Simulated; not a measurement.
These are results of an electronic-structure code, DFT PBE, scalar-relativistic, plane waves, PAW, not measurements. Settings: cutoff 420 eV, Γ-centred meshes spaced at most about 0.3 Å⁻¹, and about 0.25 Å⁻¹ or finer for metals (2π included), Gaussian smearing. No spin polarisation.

Temperature and zero-point effects are left out.

Task: Order these relaxed structures of NbPS by energy, lowest first, with the energy over the lowest of them.
A. Space group C2/m (No. 12), monoclinic, a = 8.739 Å, b = 3.288 Å, c = 7.645 Å, β = 118.0°. Nb is surrounded by 5 S at 2.54–2.75 Å, 3 P at 2.55–2.57 Å, 1 Nb at 3.04 Å and 2 Nb at 3.29 Å; P has 1 P at 2.30 Å, 3 Nb at 2.55–2.57 Å and 2 P at 2.69 Å; S has 5 Nb at 2.54–2.75 Å, 1 S at 2.82 Å and 2 S at 3.01 Å.
B. Space group Immm (No. 71), orthorhombic, a = 3.462 Å, b = 4.729 Å, c = 11.995 Å. Nb is surrounded by 4 S at 2.60–2.61 Å, 4 P at 2.60 Å and 1 Nb at 2.97 Å; P has 1 P at 2.25 Å, 1 P at 2.48 Å and 4 Nb at 2.60 Å; S has 4 Nb at 2.60–2.61 Å.

Result: B (0 meV/atom), A (90 meV/atom). Counting P or S atoms around Nb (for each partner element, those within 1.25 times its shortest distance or 1.15 times the sum of covalent radii, where it is the nearest in units of that sum or under 1.3): B has Nb 8; A has Nb 8. B and A both hold P–P pairs. Origin: A, invented; B, reached from a cell as deposited in COD, among other starts.

Cells relaxed within their symmetry can be saddle points. Some structure types and database cells were kept out of the candidates from the start, so a known form may be missing.
